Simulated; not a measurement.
## Calculated with an electronic-structure code: LaGe2Rh2, settings compared

input.yaml:

```yaml
crystal:
  lattice:
    - [0.0, 4.212202, 0.0]
    - [4.212202, 0.0, 0.0]
    - [2.106101, 2.106101, -5.261423]
  atoms:
    - { symbol: Rh, position: [0.75, 0.25, 0.5] }
    - { symbol: Rh, position: [0.25, 0.75, 0.5] }
    - { symbol: La, position: [0.0, 0.0, 0.0] }
    - { symbol: Ge, position: [0.375, 0.375, 0.25] }
    - { symbol: Ge, position: [0.625, 0.625, 0.75] }
  symmetry: { tolerance: 0.0003 }
kpoints:
  mp_grid: { grid: [5, 5, 5], shift: [0, 0, 0] }
magnetization:
  spin_polarized: false
scf:
  occupations: { method: fermi_dirac }
hamiltonian:
  pseudopotentials: { kind: paw }
  xc: pbe
basis:
  ecutwfc: 420
output:
  forces: true
  stress: true
  eigenvalues: true
relax:
  max_steps: 40
  cell: {}
```

The command:

```bash
dft run input.yaml --threads 1 --pin off --max-ram 2560MiB --backend cpu --events-out ev --progress --plain --runs-dir out
```

Origin of the cell: a known structure type with other elements, at an estimated volume, so it need not be a known compound.

The smearing width isn't typed, so it takes its default of 0.1 eV.

Output of this run (shortened):

```
Pseudopotentials: kind: paw
Pseudopotential: Rh, paw, valence charge 17, recommended cutoff 420 eV (normal), Rh.paw
Pseudopotential: La, paw, valence charge 11, recommended cutoff 420 eV (normal), La.paw
Pseudopotential: Ge, paw, valence charge 14, recommended cutoff 420 eV (normal), Ge.paw
Functional definition: PBE
  exchange = pbe_x(kappa = kappa, mu = beta*pi^2/3)
  correlation = pbe_c(beta = beta)
Crystal: 5 atoms, lattice volume = 93.352 Å³
Basis set: ecut = 420 eV, 1805 PW (Γ), exchange–correlation on 60×60×90 points (8 copies of the dense FFT grid, shifted against one another)
Bands: 44, of which v1, the nominal top of the filled ones, is band 37 counted from 1 (36 counted from 0)
Symmetry: 16 space group operations
Space group: I4/mmm (ITA 139), of the structure as read, at distance tolerance 1.4e-3 Å
[… 7 lines left out …]
Initial density: superposition of atomic densities (neutral atoms: chi_scale 0, normalization atom), corrected by the library's trained network
Functional: x = pbe(κ = 0.804, μ = 0.219515), c = pbe(β = 0.066725)
SCF iter   1: F=—  HF=-27650.370754 eV  Δρ=2.53e-3  dr2=5.36e-3
SCF iter   2: F=—  HF=-27650.371040 eV  Δρ=1.37e-3  dr2=2.33e-3
SCF iter   3: F=—  HF=-27650.370765 eV  Δρ=4.42e-4  dr2=3.27e-4
SCF iter   4: F=—  HF=-27650.370699 eV  Δρ=1.47e-4  dr2=4.17e-5
SCF iter   5: F=—  HF=-27650.370686 eV  Δρ=8.06e-5  dr2=6.06e-6
SCF iter   6: F=—  HF=-27650.370684 eV  Δρ=3.90e-5  dr2=1.53e-6
SCF iter   7: F=-27650.370684 eV  HF=-27650.370684 eV  Δρ=7.33e-6  dr2=5.32e-8
relax step   1: F+E_penalty+E_count = -27650.370684 eV  Δ(F+E_penalty+E_count) = +0.000e0 eV  max|allowed force component| = 2.007e-1 eV/Å  Δτ_max = 0.0000 Å  P = +1.454 GPa  Ω = 93.352 Å³  ( […]
relax step   2: F+E_penalty+E_count = -27650.381122 eV  Δ(F+E_penalty+E_count) = -1.044e-2 eV  max|allowed force component| = 6.509e-2 eV/Å  Δτ_max = 0.0214 Å  P = -0.832 GPa  Ω = 95.367 Å³ […]
relax step   3: F+E_penalty+E_count = -27650.383544 eV  Δ(F+E_penalty+E_count) = -2.421e-3 eV  max|allowed force component| = 5.785e-2 eV/Å  Δτ_max = 0.0015 Å  P = -0.248 GPa  Ω = 94.929 Å³ […]
relax step   4: F+E_penalty+E_count = -27650.383679 eV  Δ(F+E_penalty+E_count) = -1.350e-4 eV  max|allowed force component| = 5.437e-2 eV/Å  Δτ_max = 0.0076 Å  P = +0.138 GPa  Ω = 94.800 Å³ […]
relax step   5: F+E_penalty+E_count = -27650.384030 eV  Δ(F+E_penalty+E_count) = -3.513e-4 eV  max|allowed force component| = 9.044e-4 eV/Å  Δτ_max = 0.0036 Å  P = +0.016 GPa  Ω = 94.828 Å³ […]
relax step   6: F+E_penalty+E_count = -27650.384477 eV  Δ(F+E_penalty+E_count) = -4.465e-4 eV  max|allowed force component| = 1.079e-3 eV/Å  Δτ_max = 0.0000 Å  P = +0.015 GPa  Ω = 94.828 Å³  stress off target by 2.32e-2 GPa […]
SCF 6 converged in 7 iterations: F = -27650.384477 eV  dr2 = 3.54e-12
basis re-selected at this cell: Δ(F+E_penalty+E_count) = -4.465e-4 eV, ΔP = -0.001 GPa vs the last step (what re-selecting the basis moved, of the pressure what is left beyond the Pulay corre […]
SCF converged after 7 iterations
Free energy (F): -27650.384477 eV
Harris-Foulkes:  -27650.384477 eV  (|F-HF|=3.64e-12)
Internal energy: -27650.297785 eV  (E = F + TS)
E sigma→0 (E₀):  -27650.341131 eV
Entropy (-TS):   -0.086692 eV (-17.338 meV/atom)
Fermi energy:    15.232767 eV
--- Per-component energies (eV) ---
  E_band       = -516.582539
  E_kinetic    = 1566.347952
  E_local      = -9552.142323  (includes V_loc(G=0)·N_el)
  E_nonlocal   = 1644.134327
  E_hartree    = 3948.848049
  E_xc         = -736.426252
  E_vxc        = -836.885934  (∫ρ·V_xc dr)
  E_paw        = -16632.595738  (= ΣΔE_a)
  E_vpaw       = -1235.735175  (= ΣTr[D̂ρ^β])
  E_aug_tail   = 0.002532  (compensation charges beyond the density's cutoff)
  E_ewald      = -7888.466331
  E_smearing   = -0.086692  (= −TS)
  Σ components = -27650.384477   (vs F -27650.384477, Δ=0.00e0)
--- Forces (eV/Å), atoms counted from 1 ---
  atom   1  Rh    -0.000000    -0.000000    -0.000000
  atom   2  Rh     0.000000     0.000000     0.000000
  atom   3  La     0.000000     0.000000     0.000000
  atom   4  Ge     0.000000     0.000000    -0.001079
  atom   5  Ge    -0.000000    -0.000000     0.001079
  max |Σ_I F_I| component: 5.53e-17 eV/Å
--- Stress (GPa, compression-positive) ---
        0.010409      -0.000000       0.000000
       -0.000000       0.010409      -0.000000
        0.000000      -0.000000       0.023212
  P = ⅓ Tr σ = 0.0147 GPa (0.147 kbar)
--- Relaxed structure (5 steps of the walk, 5 accepted, 1 SCFs on fresh bases) ---
  F+E_penalty+E_count = -27650.384477 eV   max|allowed force component| = 1.079e-3 eV/Å   (the final SCF, on the basis selected at the relaxed cell)
  cell:  # Å, volume = 94.8279 Å³
    - [0.0, 4.215273, 0.0]
    - [4.215273, 0.0, 0.0]
    - [2.107637, 2.107637, -5.336845]
  atoms:
    - { symbol: Rh, position: [0.75, 0.25, 0.5] }
    - { symbol: Rh, position: [0.25, 0.75, 0.5] }
    - { symbol: La, position: [0.0, 0.0, 1.483e-19] }
    - { symbol: Ge, position: [0.372721, 0.372721, 0.254559] }
    - { symbol: Ge, position: [0.627279, 0.627279, 0.745441] }
```

The same input was run again with these changes:

1. `kpoints.mp_grid.grid` [5, 5, 5] → [2, 2, 2]; `crystal.symmetry` { tolerance: 0.0003 } → { detect: false }; `hamiltonian.dispersion` default → d4
2. `basis.ecutwfc` 420 → "550 eV"
3. `magnetization` { spin_polarized: false } → { spin_polarized: true } (starts: random); `scf.mixing.preconditioner` default → kerker_dos; typed moments: Rh1 -0.5, Rh2 1, La3 0.5, Ge4 -4, Ge5 1
4. `basis.ecutrho_ratio` default → 8; `relax.f_tol` default → 0.05; `relax.max_displacement` default → 0.3

| run | end | SCF iterations | volume (Å³/atom) | max force component (eV/Å) | moment (μB) | ΔE(σ→0) (meV/atom) |
| --- | --- | --- | --- | --- | --- | --- |
| base | converged | 39 | 18.97 | 0.001 | – | 0 |
| 1 | converged | 38 | 18.22 | 0.002 | – | – |
| 2 | converged | 38 | 18.96 | 0.001 | – | -1.68 |
| 3 | converged | 56 | 18.97 | 0.001 | 0.00 | 0.00 |
| 4 | converged | 38 | 18.97 | 0.001 | – | 0.02 |

Energies are compared only where functional, datasets, charge and starting cell are the same.

Not properties of the system: run 1 (too coarse or loose: `kpoints.mp_grid.grid` = [2, 2, 2]).

Caveats of the base run: no moments, though an odd count or open d shells may carry them; no spin-orbit coupling, though heavy elements are present; the k mesh is coarse if the cell is a metal; the relaxation held the start's symmetry, so the end may be a saddle point.

Run 1: the displaced walk ended near the symmetry of the start; the program displaced the start to leave a saddle point.
Run 3: a starting moment was lost; typed moments were cut to what the open shells hold.

The base run ran for 23 s on 1 thread of Intel(R) Xeon(R) 6975P-C (Granite Rapids), on a shared host, peak memory 0.54 GiB, from the program's own first density.
